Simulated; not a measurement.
# Na2BrF (ordering on rocksalt): the band gap by level of theory

All numbers come from an electronic-structure code. No magnetic order and no zero-point or thermal motion; the cell was built from a prototype and may be hypothetical.

Na2BrF, ordered on the rocksalt lattice (P4/mmm) with 4 atoms a cell, relaxed with r2SCAN. Space group P4/mmm (No. 123), tetragonal; conventional cell a = 3.889 Å, c = 5.431 Å, 20.53 Å³ an atom. Around F lie 6 Na at 2.72–2.75 Å; around Na lie 2 F at 2.72 Å and 4 Br at 2.75 Å; around Br lie 6 Na at 2.72–2.75 Å; around Na lie 2 Br at 2.72 Å and 4 F at 2.75 Å.

```
F Na Br
1.0
     3.88869    0.00000    0.00000
     0.00000    3.88869    0.00000
     0.00000    0.00000    5.43057
F Na Br
1 2 1
Direct
  0.00000 0.00000 0.00000
  0.00000 0.00000 0.50000
  0.50000 0.50000 0.00000
  0.50000 0.50000 0.50000
```

Relaxed lattice by functional, symmetry kept:

| functional | k mesh | a (Å) | c (Å) | volume (Å³/atom) |
| --- | --- | --- | --- | --- |
| PBE | 6×6×6 | 3.952 | 5.516 | 21.54 |
| r2SCAN | 6×6×4 | 3.889 | 5.431 | 20.53 |

Gaps on the r2SCAN cell, each the least over its mesh and the special points:
```
                                    level  k mesh  gap (eV)    kind     edges  least direct gap (eV)       rough cost
                                      PBE   6×6×6      4.63  direct         Γ                   4.63   2 core-seconds
                                  PBE+SOC   6×6×6      4.51  direct         Γ                   4.51   8 core-seconds
                                   r2SCAN   6×6×6      5.39  direct         Γ                   5.39   3 core-seconds
                                    HSE06   4×4×4      6.08  direct         Γ                   6.08  27 core-seconds
                                     PBE0   4×4×4      6.81  direct         Γ                   6.81  27 core-seconds
G0W0@PBE (245 empty bands, 120 eV, 4×4×4)   4×4×4      7.48       –  Γ (mesh)                      –  70 core-seconds
```
PBE: smearing of 0.02 eV; the others have fixed occupations.
Wave cutoffs: 420 eV, 500 eV (r2SCAN).
The G0W0 gap is PBE's gap over the path plus the quasiparticle shift read on the mesh. G0W0 here is at a finite number of bands, screening cutoff and k mesh, not at the basis limit.
Costs come from shared machines and give only the order; PBE's includes the band path.

With HSE06 the gap is 6.08 eV and direct, at Γ. Spin-orbit coupling changes the PBE gap by -0.11 eV, to 4.51 eV.

r2SCAN covers 52 % of the step from PBE to HSE06, while HSE06 needs about 9 times r2SCAN's cost (on a coarser mesh). Spin-orbit coupling moves the least or the direct gap by up to 0.11 eV, so it has to be included where a tenth of an eV counts. All these functionals give a gap of the same kind, direct.

Only the levels marked +SOC include spin-orbit coupling.

The meshes of the hybrids are coarse, so their gaps aren't converged to the digits shown.
